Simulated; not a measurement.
# NaGdS2 (NaFeO2 type): which electronic and magnetic state is lowest, part 2 of 2

Aim: start NaGdS2 (NaFeO2 type) from several magnetic orders or shell fillings at one geometry and see which ends lowest.

DFT PBE+U (U_eff = 5 eV on Gd 4f), scalar-relativistic, plane waves, PAW. Earlier steps stand in the parts before.

## 3. Seeding on a coarse mesh: small parallel starting moments

input.yaml

```yaml
crystal:
  lattice:
    - [2.0089352704, 1.1598593192, 6.6251451144]
    - [-2.0089352704, 1.1598593192, 6.6251451144]
    - [0.0, -2.3197186383, 6.6251451145]
  atoms:
    - { symbol: Na, position: [0.5, 0.5, 0.5] }
    - { symbol: Gd, position: [0.0, 0.0, 0.0], spin: 0.5 }
    - { symbol: S, position: [0.256394057, 0.256394057, 0.256394057] }
    - { symbol: S, position: [0.743605943, 0.743605943, 0.743605943] }
basis:
  ecutwfc: 420
  ecutrho_ratio: 4
kpoints:
  mp_grid: { grid: [4, 4, 4] }
hamiltonian:
  xc: pbe
  hubbard: { sites: [{ species: Gd, l: f, u_eff: 5.0 }] }
scf:
  occupations: { method: gaussian, width: 0.05 }
output:
  forces: true
  stress: true
  eigenvalues: true
  populations: true
  hubbard: { sites: [{ species: Gd, l: f }] }
magnetization:
  spin_polarized: true
```

On the command line:

```
$ dft run input.yaml --threads 4 --pin off --max-ram 9216MiB --backend cpu --events-out ev --progress --plain --runs-dir out
```

What it wrote:

```text
Warning: where an SCF of this run starts from atoms to list the orders of its open shells, Gd (site 1, from 0) starts with 6.64 μB on its 4f shell, in the place of the 0.50 μB that the deck gives it: an open f shell starts with all that it can hold by Hund's first rule. To start from spheres of the given moment, type scf.initial_density.shell_occupations: []
Warning: RAYON_NUM_THREADS=4 ignored (pool sized by the plan → 4); use --threads N
basis.fft_grid_basis auto: the FFT boxes are laid along the combinations [[1, 0, -1], [0, 1, -1], [0, 0, 1]] of the cell's own vectors, 4.018, 4.018 and 7.020 Å long. The dense box has 27×27×48 points. Along the cell's own vectors, as sized, it would have 48×48×48, 3.16 times as many. Of the 12 symmetry operations that the crystal satisfies within crystal.symmetry.tolerance (time reversal apart; of a slab, those that keep its plane) the dense box along the cell's own vectors carries 12, and the one as laid loses 8 of those. basis.fft_grid_basis: typed keeps the cell's own vectors: state it where this run's energies or levels are differenced outside the engine with another run's, or held beside a run that keeps those vectors.
Na: projections on atomic orbitals take those of the free atom [He] 2s2 2p6 3s1, of charge +0.00 (hamiltonian.pseudopotentials.projection_atoms); the dataset's partial waves leave at most 1.8e-8 of an orbital's norm unspanned inside its sphere
Gd: projections on atomic orbitals take those of the free atom [Kr 4d10] 4f7 5s2 5p6 5d1 6s2, of charge +0.00 (hamiltonian.pseudopotentials.projection_atoms); the dataset's partial waves leave at most 2.5e-4 of an orbital's norm unspanned inside its sphere
S: projections on atomic orbitals take those of the free atom [Ne] 3s2 3p4, of charge +0.00 (hamiltonian.pseudopotentials.projection_atoms); the dataset's partial waves leave at most 1.6e-7 of an orbital's norm unspanned inside its sphere
band count auto-derived: 26 (N_el = 39.0; filled up to band 20; 24 by the electrons, moments and atoms)
Engine: dft, aarch64-unknown-linux-gnu
Pseudopotentials: kind: paw
Pseudopotential: Na, paw, valence charge 9, recommended cutoff 420 eV (normal), Na.paw
Pseudopotential: Gd, paw, valence charge 18, recommended cutoff 420 eV (normal), Gd.paw
Pseudopotential: S, paw, valence charge 6, recommended cutoff 420 eV (normal), S.paw
Functional definition: PBE
  parameter kappa = 0.804
  parameter beta = 0.06672455060314922
  exchange = pbe_x(kappa = kappa, mu = beta*pi^2/3)
  correlation = pbe_c(beta = beta)
Crystal: 4 atoms, lattice volume = 92.623 Å³
Basis set: ecut = 420 eV, 1799 PW (Γ), FFT grids on a1−a3, a2−a3, a3, exchange–correlation on 54×54×96 points (8 copies of the dense FFT grid, shifted against one another)
Bands: 26, of which v1, the nominal top of the filled ones, is band 20 counted from 1 (19 counted from 0)
Symmetry: 12 space group operations
Space group: R-3m (ITA 166), of the structure as read, at distance tolerance 4.5e-5 Å
Magnetic group: BNS 166.97 (UNI 1327), of the structure as read, at distance tolerance 4.5e-5 Å
k-points: 13 of 64
Non-local potential: Na, projectors of the file, l = 0: 3, l = 1: 2, l = 2: 1
Non-local potential: Gd, projectors of the file, l = 0: 3, l = 1: 2, l = 2: 2, l = 3: 3
Non-local potential: S, projectors of the file, l = 0: 2, l = 1: 2, l = 2: 2
PAW form: soft (Blöchl's): semilocal exchange-correlation on the pseudo side does not see the compensation charge
PAW one-centre angular grid: Na, 110 points (default); XC on 64 Gauss nodes
PAW one-centre angular grid: Gd, 590 points (default); XC on 64 Gauss nodes
PAW one-centre angular grid: S, 110 points (default); XC on 64 Gauss nodes
Initial density: superposition of atomic densities (chi_scale 0.1, normalization cell, long waves kept (reshape's long-wave potential 0.01 eV rms))
Starting moments: Σ|m| = 0.5 μB on 1 of 4 sites
Initial wavefunctions: pseudopotential atomic-orbital guess
Functional: x = pbe(κ = 0.804, μ = 0.2195149727645171), c = pbe(β = 0.06672455060314922)
SCF iter   1: F=—  HF=-12622.877531 eV  |F-HF|=—  |Δ(HF+E_count)|=         —  Δρ=2.74e-2 (↑2.74e-2 ↓1.80e-2)  dr2=2.36e0  dr2_m=1.44e-1  M=7.000 μB ∫|m|=7.000 μB  β_m=0.30  ethr=3.10e-3  ⟨swp⟩=6.1  Hψ=2899  notcnv=0
Mixer restart at iter 1: flushing history
preconditioner: auto → Resta (q_TF=auto, 2.362 Å⁻¹)  ε∞=9.6  [insulator: Δε(μ)=0.472 eV  Ē_g=6.315 eV  σ=0.050 eV  W_gap=1.00  n_scr=22 (ndim 8)  ℏωp=18.5 eV  f_vac=0.000  D(μ)=0.00/eV (n_scr^D=0)  ε∞_Penn≈9.6]
spin=Collinear: Resta preconditioning applied to the charge; magnetization (m = ρ↑ − ρ↓) channel mixes plain (no charge-response kernel on spin).
SCF iter   2: F=—  HF=-12625.965060 eV  |F-HF|=—  |Δ(HF+E_count)|=    3.09e0  Δρ=1.67e-2 (↑1.67e-2 ↓1.66e-2)  dr2=7.66e-1  dr2_m=1.17e-1  M=7.000 μB ∫|m|=7.001 μB  β_m=0.62  ethr=3.10e-3  ⟨swp⟩=3.3  Hψ=1343  notcnv=0  defer=29
SCF iter   3: F=—  HF=-12629.875467 eV  |F-HF|=—  |Δ(HF+E_count)|=    3.91e0  Δρ=1.01e-2 (↑1.01e-2 ↓6.76e-3)  dr2=5.28e-2  dr2_m=4.93e-2  M=7.000 μB ∫|m|=7.066 μB  β_m=0.60  ethr=1.96e-3  ⟨swp⟩=2.8  Hψ=1395  notcnv=0  defer=30
SCF iter   4: F=—  HF=-12629.917983 eV  |F-HF|=—  |Δ(HF+E_count)|=   4.25e-2  Δρ=5.18e-3 (↑1.84e-3 ↓5.18e-3)  dr2=2.68e-2  dr2_m=7.05e-3  M=7.000 μB ∫|m|=7.121 μB  β_m=0.77  ethr=1.35e-4  ⟨swp⟩=3.7  Hψ=1644  notcnv=0  defer=30
SCF iter   5: F=—  HF=-12629.960253 eV  |F-HF|=—  |Δ(HF+E_count)|=   4.23e-2  Δρ=1.49e-3 (↑6.66e-4 ↓1.49e-3)  dr2=4.47e-3  dr2_m=2.55e-4  M=7.000 μB ∫|m|=7.154 μB  β_m=0.86  ethr=6.88e-5  ⟨swp⟩=3.0  Hψ=1312  notcnv=0  defer=30
SCF iter   6: F=—  HF=-12629.961920 eV  |F-HF|=—  |Δ(HF+E_count)|=   1.67e-3  Δρ=1.92e-4 (↑1.92e-4 ↓1.87e-4)  dr2=1.98e-4  dr2_m=1.27e-6  M=7.000 μB ∫|m|=7.164 μB  β_m=0.93  ethr=1.15e-5  ⟨swp⟩=2.2  Hψ=1265  notcnv=0  defer=30
SCF iter   7: F=—  HF=-12629.962142 eV  |F-HF|=—  |Δ(HF+E_count)|=   2.21e-4  Δρ=1.47e-4 (↑9.61e-5 ↓1.47e-4)  dr2=6.98e-5  dr2_m=9.05e-7  M=7.000 μB ∫|m|=7.165 μB  β_m=0.94  ethr=5.07e-7  ⟨swp⟩=2.0  Hψ=1344  notcnv=0  defer=30
SCF iter   8: F=—  HF=-12629.962150 eV  |F-HF|=—  |Δ(HF+E_count)|=   7.84e-6  Δρ=2.80e-5 (↑2.73e-5 ↓2.80e-5)  dr2=5.73e-6  dr2_m=3.58e-8  M=7.000 μB ∫|m|=7.165 μB  β_m=0.97  ethr=1.79e-7  ⟨swp⟩=2.0  Hψ=1155  notcnv=0  defer=30
SCF iter   9: F=—  HF=-12629.962153 eV  |F-HF|=—  |Δ(HF+E_count)|=   3.48e-6  Δρ=1.12e-5 (↑1.05e-5 ↓1.12e-5)  dr2=8.71e-7  dr2_m=1.71e-8  M=7.000 μB ∫|m|=7.165 μB  β_m=0.99  ethr=1.47e-8  ⟨swp⟩=2.0  Hψ=1153  notcnv=0  defer=30
SCF iter  10: F=-12629.962153 eV  HF=-12629.962153 eV  |F-HF|=1.10e-8  |Δ(HF+E_count)|=   4.39e-7  Δρ=3.26e-6 (↑3.26e-6 ↓2.59e-6)  dr2=3.92e-8  dr2_m=4.08e-10  M=7.000 μB ∫|m|=7.165 μB  ethr=2.56e-10  ⟨swp⟩=6.6  Hψ=3120  notcnv=0
SCF 1 converged in 10 iterations: F = -12629.962153 eV  dr2 = 3.92e-8
SCF converged after 10 iterations
Magnetization: 7.0000 μB (23.0000 up, 16.0000 down)
Absolute magnetization: 7.1650 μB (∫|ρ↑−ρ↓|, with the PAW one-centre terms)
Spin contamination: 0.0106 ħ² per cell (⟨S²⟩ above its minimum at these occupations)
Per-site moments (μB) at R_I (Å): [(-0.0024288155690824326, 1.2069771491115437), (6.973172216352993, 1.1460933829192208), (-0.03302393767307852, 1.1460933829192208), (-0.03302393767307893, 1.146093382919221)]
Free energy (F): -12629.962153 eV
Harris-Foulkes:  -12629.962153 eV  (|F-HF|=1.10e-8)
Internal energy: -12629.962153 eV  (E = F + TS)
E sigma→0 (E₀):  -12629.962153 eV
Fermi energy:    7.511534 eV
--- Per-component energies (eV) ---
  E_band       = -295.593018
  E_kinetic    = 740.737744
  E_local      = -4002.092170  (includes V_loc(G=0)·N_el)
  E_nonlocal   = 457.421516
  E_hartree    = 1579.621341
  E_xc         = -469.830794
  E_vxc        = -482.155249  (∫ρ·V_xc dr)
  E_hubbard    = 0.117875  (on-site DFT+U / exact-exchange correction)
  E_vhub       = -17.368088  (the Hubbard potential's part of the band-sum identity)
  E_paw        = -7911.598486  (= ΣΔE_a)
  E_vpaw       = -151.377092  (= ΣTr[D̂ρ^β])
  E_aug_tail   = -0.000023  (compensation charges beyond the density's cutoff)
  E_ewald      = -3024.339156
  E_smearing   = -0.000000  (= −TS)
  E_closure    = -0.000000  (closes the sum)
  Σ components = -12629.962153   (vs F -12629.962153, Δ=0.00e0)
--- Forces (eV/Å), atoms counted from 1 ---
  atom   1  Na    -0.00000000    -0.00000000     0.00000000
  atom   2  Gd     0.00000000     0.00000000     0.00000000
  atom   3  S     -0.00000000    -0.00000000    -0.00541682
  atom   4  S     -0.00000000     0.00000000     0.00541682
  max |Σ_I F_I| component: 9.25e-18 eV/Å
--- Stress (GPa, compression-positive) ---
        0.974562       0.000000       0.000000
        0.000000       0.974562      -0.000000
        0.000000      -0.000000       0.827598
  P = ⅓ Tr σ = 0.9256 GPa (9.256 kbar)
--- Band table (eV; the first three rows and the last of 26) ---
  k-point 0 ↑: bands = ["-43.9392", "-37.6407", "-15.8640", "-15.8535", "-15.8535", "-15.0885", "-14.9118", "-14.9118", "-5.0009", "-4.0918", "0.1731", "0.1731", "0.1851", "0.2164", "0.2164", "0.2242", "0.2558", "3.1855", "4.7372", "4.7372", "6.4603", "6.5397", "6.5397", "9.6649", "9.6649", "10.1727"]
  k-point 1 ↑: bands = ["-43.9390", "-37.6354", "-15.8616", "-15.8607", "-15.8553", "-15.0607", "-15.0388", "-14.9384", "-4.6195", "-4.1774", "0.1912", "0.1929", "0.1962", "0.2019", "0.2134", "0.2249", "0.2289", "3.7809", "4.4376", "4.7488", "4.8809", "6.0250", "6.1698", "9.2976", "10.6736", "10.7127"]
  k-point 2 ↑: bands = ["-43.9387", "-37.6301", "-15.8693", "-15.8580", "-15.8571", "-15.1670", "-15.0258", "-14.9648", "-4.4265", "-4.0361", "0.1763", "0.1963", "0.2027", "0.2077", "0.2246", "0.2258", "0.2558", "3.4105", "4.4653", "4.5648", "4.8223", "5.4917", "5.8982", "8.9593", "11.4678", "11.5470"]
  k-point 12 ↓: bands = ["-43.9402", "-34.5602", "-15.8634", "-15.8544", "-15.8544", "-12.9188", "-12.6617", "-12.6617", "-4.8308", "-4.1996", "4.1320", "4.8924", "4.9359", "4.9359", "6.2099", "6.2099", "10.3290", "10.4125", "10.4125", "10.4449", "10.4539", "10.4539", "10.5564", "10.5713", "10.6357", "10.6357"]
Occupation matrices written to <dir>
--- Löwdin populations: 4 sites ---
  site symbol       q [e]    m [muB]
     0     Na      8.3214    -0.0030
     1     Gd     17.3687     7.0758
     2      S      6.6108    -0.0388
     3      S      6.6108    -0.0388
  spilling = 0.002266 (of n_electrons = 39.000000)
--- Occupation matrices: 1 shell (run DFT+U table (all-electron-ortho-atomic); ε = 9.96e-4) ---
  Gd1 f_4F: site group D3d (-3m)
  Gd1 f_4F up     Tr n = 6.9970  λ = 0.999 0.999 0.999 1.000 1.000 1.000 1.000  [7× z3 0.14 (T1u 0.43) Eu(0.57)]
  Gd1 f_4F dn     Tr n = 0.0446  λ = 0.000 0.003 0.003 0.004 0.010 0.010 0.013  [z3 0.58 (A2u 1.00) A2u(1.00) | 3× x(x2-3y2) 0.33 (T2u 1.00) Eu(0.67) | 2× z(x2-y2) 0.43 (T1u 1.00) Eu(1.00) | y(3x2-y2) 0.58 (T1u 1.00) A2u(1.00)]
  Tr n, λ and their labels are of the run-group-symmetrised matrices; stabiliser: 12 of 24 elements of G0×{1,Θ} (closed), max defect 4.3e-15 at τ = 2.1e-4
```

Wall time 2.9 s (4 threads of Arm Neoverse V1, shared host); peak memory 0.47 GiB.

Result: volume 23.156 Å³/atom, pressure 0.93 GPa, mesh gap 1.94 eV, moments in the atoms' spheres Gd 6.97 μB.

The typed moments are small, but the first cycle already holds 7.0 μB per cell: the program filled the open shells as in the free atom, so this is no test of a weak start.

## 4. Small parallel starting moments

Edit input.yaml of step 3 so:

```diff
@@ -14,3 +14,3 @@
 kpoints:
-  mp_grid: { grid: [4, 4, 4] }
+  mp_grid: { grid: [8, 8, 8] }
 hamiltonian:
@@ -20,2 +20,3 @@
   occupations: { method: gaussian, width: 0.05 }
+  lower_state_search: "off"
 output:
@@ -28 +29,7 @@
   spin_polarized: true
+checkpoint:
+  read: start.run
+  write: ck
+  compress: false
+  write_wavefunctions: false
+  write_every: 100000
```

start.run holds the state that an earlier run reached from these same starting moments.

On the command line:

```
$ dft run input.yaml --threads 4 --pin off --max-ram 9216MiB --backend cpu --events-out ev --progress --plain --runs-dir out
```

What it wrote:

```text
Warning: RAYON_NUM_THREADS=4 ignored (pool sized by the plan → 4); use --threads N
basis.fft_grid_basis auto: the FFT boxes are laid along the combinations [[1, 0, -1], [0, 1, -1], [0, 0, 1]] of the cell's own vectors, 4.018, 4.018 and 7.020 Å long. The dense box has 27×27×48 points. Along the cell's own vectors, as sized, it would have 48×48×48, 3.16 times as many. Of the 12 symmetry operations that the crystal satisfies within crystal.symmetry.tolerance (time reversal apart; of a slab, those that keep its plane) the dense box along the cell's own vectors carries 12, and the one as laid loses 8 of those. basis.fft_grid_basis: typed keeps the cell's own vectors: state it where this run's energies or levels are differenced outside the engine with another run's, or held beside a run that keeps those vectors.
Na: projections on atomic orbitals take those of the free atom [He] 2s2 2p6 3s1, of charge +0.00 (hamiltonian.pseudopotentials.projection_atoms); the dataset's partial waves leave at most 1.8e-8 of an orbital's norm unspanned inside its sphere
Gd: projections on atomic orbitals take those of the free atom [Kr 4d10] 4f7 5s2 5p6 5d1 6s2, of charge +0.00 (hamiltonian.pseudopotentials.projection_atoms); the dataset's partial waves leave at most 2.5e-4 of an orbital's norm unspanned inside its sphere
S: projections on atomic orbitals take those of the free atom [Ne] 3s2 3p4, of charge +0.00 (hamiltonian.pseudopotentials.projection_atoms); the dataset's partial waves leave at most 1.6e-7 of an orbital's norm unspanned inside its sphere
band count auto-derived: 26 (N_el = 39.0; filled up to band 20; 24 by the electrons, moments and atoms)
[... 10 set-up lines as earlier in the session ...]
Crystal: 4 atoms, lattice volume = 92.623 Å³
Basis set: ecut = 420 eV, 1799 PW (Γ), FFT grids on a1−a3, a2−a3, a3, exchange–correlation on 54×54×96 points (8 copies of the dense FFT grid, shifted against one another)
Bands: 26, of which v1, the nominal top of the filled ones, is band 20 counted from 1 (19 counted from 0)
[... 2 set-up lines as earlier in the session ...]
Magnetic group: BNS 166.97 (UNI 1327), of the structure as read, at distance tolerance 4.5e-5 Å
k-points: 65 of 512
[... 7 set-up lines as earlier in the session ...]
Initial density: read from a saved state, or passed on in memory by an earlier SCF of this step, an earlier step, the calling program or the single point that the run made first
Stability of the state it starts from, as read at its close in the collinear treatment: not read negative (Ritz values of 1 − χ₀K, real part plus size of imaginary part, from 0.85 to 0.92, by its mixing steps under the symmetry group of the SCF that read it); its run was given moments
Starting moments: Σ|m| = 0.5 μB on 1 of 4 sites; this step starts from the density that it was given
[... 2 set-up lines as earlier in the session ...]
iter 1 solved again at ethr=5.92e-7 eV; its pass at ethr=3.10e-3 eV (dr2=2.31e-4 eV) is discarded
SCF iter   1: F=—  HF=-12629.982867 eV  |F-HF|=—  |Δ(HF+E_count)|=         —  Δρ=2.53e-4 (↑2.53e-4 ↓1.40e-4)  dr2=2.48e-4  dr2_m=3.25e-6  M=7.000 μB ∫|m|=7.171 μB  β_m=0.30  ethr=5.92e-7  ⟨swp⟩=2.5  Hψ=22816  notcnv=0
preconditioner: auto → Resta (q_TF=auto, 2.362 Å⁻¹)  ε∞=3.5  [insulator: Δε(μ)=1.944 eV  Ē_g=14.426 eV  σ=0.050 eV  W_gap=1.00  n_scr=22 (ndim 8)  ℏωp=22.8 eV  f_vac=0.012  D(μ)=0.00/eV (n_scr^D=0)  ε∞_Penn≈3.5]
spin=Collinear: Resta preconditioning applied to the charge; magnetization (m = ρ↑ − ρ↓) channel mixes plain (no charge-response kernel on spin).
SCF iter   2: F=—  HF=-12629.982826 eV  |F-HF|=—  |Δ(HF+E_count)|=   4.10e-5  Δρ=1.63e-4 (↑1.63e-4 ↓8.44e-5)  dr2=8.07e-5  dr2_m=1.80e-6  M=7.000 μB ∫|m|=7.171 μB  β_m=0.50  ethr=5.92e-7  ⟨swp⟩=2.0  Hψ=3709  notcnv=0
SCF iter   3: F=—  HF=-12629.982812 eV  |F-HF|=—  |Δ(HF+E_count)|=   1.40e-5  Δρ=4.70e-5 (↑4.70e-5 ↓3.11e-5)  dr2=4.77e-6  dr2_m=2.99e-7  M=7.000 μB ∫|m|=7.172 μB  β_m=0.67  ethr=2.07e-7  ⟨swp⟩=2.0  Hψ=4764  notcnv=0
SCF iter   4: F=—  HF=-12629.982814 eV  |F-HF|=—  |Δ(HF+E_count)|=   1.73e-6  Δρ=1.39e-5 (↑1.39e-5 ↓1.16e-5)  dr2=5.74e-7  dr2_m=1.82e-8  M=7.000 μB ∫|m|=7.172 μB  β_m=0.61  ethr=1.22e-8  ⟨swp⟩=2.0  Hψ=4955  notcnv=0
SCF iter   5: F=-12629.982814 eV  HF=-12629.982814 eV  |F-HF|=4.07e-8  |Δ(HF+E_count)|=   4.38e-8  Δρ=4.48e-6 (↑3.73e-6 ↓4.48e-6)  dr2=6.51e-8  dr2_m=8.94e-10  M=7.000 μB ∫|m|=7.172 μB  ethr=2.56e-10  ⟨swp⟩=6.6  Hψ=15248  notcnv=0
SCF 1 converged in 5 iterations: F = -12629.982814 eV  dr2 = 6.51e-8
SCF converged after 5 iterations
Magnetization: 7.0000 μB (23.0000 up, 16.0000 down)
Absolute magnetization: 7.1723 μB (∫|ρ↑−ρ↓|, with the PAW one-centre terms)
Spin contamination: 0.0110 ħ² per cell (⟨S²⟩ above its minimum at these occupations)
Per-site moments (μB) at R_I (Å): [(-0.002398414960533407, 1.2069771491115437), (6.974880086902279, 1.1460933829192208), (-0.03479104568759853, 1.1460933829192208), (-0.0347910456875985, 1.146093382919221)]
Free energy (F): -12629.982814 eV
Harris-Foulkes:  -12629.982814 eV  (|F-HF|=4.07e-8)
Internal energy: -12629.982814 eV  (E = F + TS)
E sigma→0 (E₀):  -12629.982814 eV
Fermi energy:    7.508013 eV
--- Per-component energies (eV) ---
  E_band       = -295.632227
  E_kinetic    = 740.638798
  E_local      = -4002.012171  (includes V_loc(G=0)·N_el)
  E_nonlocal   = 457.406644
  E_hartree    = 1579.588081
  E_xc         = -469.806175
  E_vxc        = -482.124780  (∫ρ·V_xc dr)
  E_hubbard    = 0.116126  (on-site DFT+U / exact-exchange correction)
  E_vhub       = -17.369436  (the Hubbard potential's part of the band-sum identity)
  E_paw        = -7911.574938  (= ΣΔE_a)
  E_vpaw       = -151.350876  (= ΣTr[D̂ρ^β])
  E_aug_tail   = -0.000023  (compensation charges beyond the density's cutoff)
  E_ewald      = -3024.339156
  E_smearing   = -0.000000  (= −TS)
  E_closure    = -0.000000  (closes the sum)
  Σ components = -12629.982814   (vs F -12629.982814, Δ=0.00e0)
--- Forces (eV/Å), atoms counted from 1 ---
  atom   1  Na    -0.00000000     0.00000000     0.00000000
  atom   2  Gd    -0.00000000     0.00000000    -0.00000000
  atom   3  S      0.00000000    -0.00000000    -0.00008271
  atom   4  S      0.00000000     0.00000000     0.00008271
  max |Σ_I F_I| component: 6.25e-31 eV/Å
--- Stress (GPa, compression-positive) ---
        0.843888       0.000000       0.000000
        0.000000       0.843888      -0.000000
        0.000000      -0.000000       0.831420
  P = ⅓ Tr σ = 0.8397 GPa (8.397 kbar)
--- Band table (eV; the first three rows and the last of 130) ---
  k-point 0 ↑: bands = ["-43.9388", "-37.6343", "-15.8634", "-15.8533", "-15.8533", "-15.0807", "-14.9066", "-14.9066", "-5.0082", "-4.0996", "0.1772", "0.1772", "0.1890", "0.2209", "0.2209", "0.2281", "0.2593", "3.1817", "4.7331", "4.7331", "6.4536", "6.5329", "6.5329", "9.6664", "9.6664", "10.1739"]
  k-point 1 ↑: bands = ["-43.9388", "-37.6328", "-15.8625", "-15.8557", "-15.8539", "-15.0719", "-14.9451", "-14.9144", "-4.8942", "-4.1304", "0.1815", "0.1826", "0.1942", "0.2148", "0.2202", "0.2273", "0.2507", "3.3701", "4.5742", "4.7901", "5.8640", "6.3328", "6.4567", "9.5779", "10.0012", "10.3131"]
  k-point 2 ↑: bands = ["-43.9386", "-37.6290", "-15.8614", "-15.8602", "-15.8551", "-15.0533", "-15.0333", "-14.9331", "-4.6270", "-4.1852", "0.1953", "0.1969", "0.2005", "0.2062", "0.2178", "0.2286", "0.2325", "3.7767", "4.4330", "4.7437", "4.8765", "6.0191", "6.1634", "9.2977", "10.6750", "10.7138"]
  k-point 64 ↓: bands = ["-43.9398", "-34.5529", "-15.8628", "-15.8542", "-15.8542", "-12.9098", "-12.6555", "-12.6555", "-4.8399", "-4.2090", "4.1273", "4.8867", "4.9299", "4.9299", "6.2014", "6.2014", "10.3332", "10.4157", "10.4157", "10.4469", "10.4591", "10.4591", "10.5610", "10.5759", "10.6418", "10.6418"]
Occupation matrices written to <dir>
--- Löwdin populations: 4 sites ---
  site symbol       q [e]    m [muB]
     0     Na      8.3215    -0.0029
     1     Gd     17.3786     7.0807
     2      S      6.6061    -0.0412
     3      S      6.6061    -0.0412
  spilling = 0.002248 (of n_electrons = 39.000000)
--- Occupation matrices: 1 shell (run DFT+U table (all-electron-ortho-atomic); ε = 1.45e-3) ---
  Gd1 f_4F: site group D3d (-3m)
  Gd1 f_4F up     Tr n = 6.9969  λ = 0.999 0.999 1.000 1.000 1.000 1.000 1.000  [7× z3 0.14 (T1u 0.43) Eu(0.57)]
  Gd1 f_4F dn     Tr n = 0.0438  λ = 0.000 0.003 0.003 0.004 0.010 0.010 0.013  [z3 0.58 (A2u 1.00) A2u(1.00) | 3× x(x2-3y2) 0.33 (T2u 1.00) Eu(0.67) | 2× z(x2-y2) 0.43 (T1u 1.00) Eu(1.00) | y(3x2-y2) 0.58 (T1u 1.00) A2u(1.00)]
  Tr n, λ and their labels are of the run-group-symmetrised matrices; stabiliser: 12 of 24 elements of G0×{1,Θ} (closed), max defect 4.4e-15 at τ = 3.1e-4
```

Run time: 6.1 s. Hardware: 4 threads of Arm Neoverse V1, shared host; peak memory 0.7 GiB.

This gives: volume 23.156 Å³/atom, pressure 0.84 GPa, mesh gap 1.95 eV, moments in the atoms' spheres Gd 6.97 μB.

## 5. The magnetic starts side by side

Energies have the smearing extrapolated to zero.

| start | from the base state (meV/atom) | gap (eV) | pressure (GPa) | moments in spheres (μB) |
| --- | --- | --- | --- | --- |
| ferromagnetic | 0.0 | 1.95 | 0.84 | Gd 6.97 |
| no spin polarisation | 2572.4 | metal | 0.43 | none |
| small parallel starting moments | 0.0 | 1.95 | 0.84 | Gd 6.97 |

## 6. Outcome

What follows sums up all 2 parts.

```
             quantity                   value
lowest magnetic start           ferromagnetic
   next in this table  2572.4 meV/atom higher
```

What this shows: The lowest state comes from the start «ferromagnetic», matched within 0.3 meV/atom by «small parallel starting moments»; the next lies 2572.4 meV/atom higher and is the one without spin polarisation. No antiferromagnetic order was run. Open d and f shells can converge to several self-consistent states; these numbers belong to the ones reached here. Spin–orbit coupling is left out, though the cell holds Gd; it splits the 4f levels.
